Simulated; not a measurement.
Y started on a Zr site in cubic perovskite BaZrO3, 40 atoms, charge 0

All numbers come from an electronic-structure code (PAW, plane waves, no spin–orbit coupling) at the single k point (¼, ¼, ¼) without its symmetry partners. The atoms were relaxed with PBEsol in a fixed cell; other functionals are single points on those atoms unless said otherwise. The valence top and gap of the host come from its small cell on a dense mesh, with the band extrema sought between the mesh points, lined up by the mean potential, PBEsol gap 3.17 eV, r²SCAN gap 3.78 eV.

Relaxed structure:

```
CELL_PARAMETERS angstrom
8.36196 0.00000 0.00000
0.00000 8.36196 0.00000
0.00000 0.00000 8.36196
ATOMIC_POSITIONS crystal
Ba 0.99809 0.00065 0.99965
Ba 0.00119 0.99927 0.49917
Ba 0.99740 0.50140 0.00155
Ba 0.99679 0.50448 0.50079
Ba 0.50429 0.99592 0.99940
Ba 0.50353 0.99899 0.49860
Ba 0.49990 0.50126 0.00093
Ba 0.50277 0.49984 0.50067
Y 0.25045 0.25022 0.25015
Zr 0.25048 0.25018 0.75014
Zr 0.25051 0.75019 0.25000
Zr 0.25051 0.75024 0.75011
Zr 0.75046 0.25023 0.25013
Zr 0.75050 0.25024 0.75012
Zr 0.75050 0.75018 0.25010
Zr 0.75053 0.75023 0.75010
O 0.28022 0.21710 0.99035
O 0.22043 0.28307 0.50996
O 0.23850 0.78175 0.99862
O 0.26253 0.71884 0.50154
O 0.72267 0.26371 0.99896
O 0.77827 0.23668 0.50135
O 0.76413 0.73592 0.99960
O 0.73694 0.76457 0.50059
O 0.99133 0.24421 0.21557
O 0.99931 0.25030 0.77778
O 0.99953 0.75414 0.26425
O 0.00050 0.74948 0.73576
O 0.50958 0.25600 0.28483
O 0.50163 0.25007 0.72261
O 0.50152 0.74621 0.23579
O 0.50054 0.75105 0.76439
O 0.25505 0.99086 0.28824
O 0.24920 0.99927 0.71956
O 0.24602 0.50955 0.21218
O 0.25180 0.50114 0.78050
O 0.74547 0.99916 0.23538
O 0.75064 0.00016 0.76526
O 0.75553 0.50124 0.26484
O 0.75041 0.50031 0.73512
```

Chemical potentials μ are those of reference phases of the elements at zero temperature by the same functional (the usual solids, diamond for C, grey Sn, and the molecules H2, N2, O2, F2, Cl2, Br2 and S8).

```
functional  E(defect) − E(host) − Σ nμ + q·E_VBM (eV)  monopole (eV)  alignment (eV)  formation energy at E_F = VBM (eV)  moment (μB)                          wall time, shared host
    PBEsol                                       3.11           0.00            0.00                                3.11          1.0  120 s on 7 threads of Neoverse-V2 (relaxation)
    r²SCAN                                       3.62           0.00            0.00                                3.62          1.0                75 s on 7 threads of Neoverse-V2
```

r²SCAN one-electron levels near the gap (the ten most localised at most), from the host's valence top:

```
level (eV)  spin  filling  atoms sharing it  element of the atom with most weight
     -0.30    up     1.00              23.8                                spread
     -0.24  down     1.00              18.6                                spread
     -0.24    up     1.00              22.2                                spread
     -0.23  down     1.00              21.4                                spread
     -0.22    up     1.00              23.1                                spread
     -0.15    up     1.00               9.9                                     O
     -0.10  down     0.97               9.9                                     O
     -0.07  down     0.79              18.3                                spread
     -0.05  down     0.24              15.9                                spread
```

PBEsol tends to spread a hole over several anions where a hybrid would trap it on one, and single points on PBEsol atoms lack that distortion.

All elements are taken at their own reference at once; growth conditions shift these energies, within the limits that competing phases set.

The ideal cubic host may itself distort, and that gain is in these energies.

One k point and a cell of this size can leave errors of several tenths of an eV in such numbers.
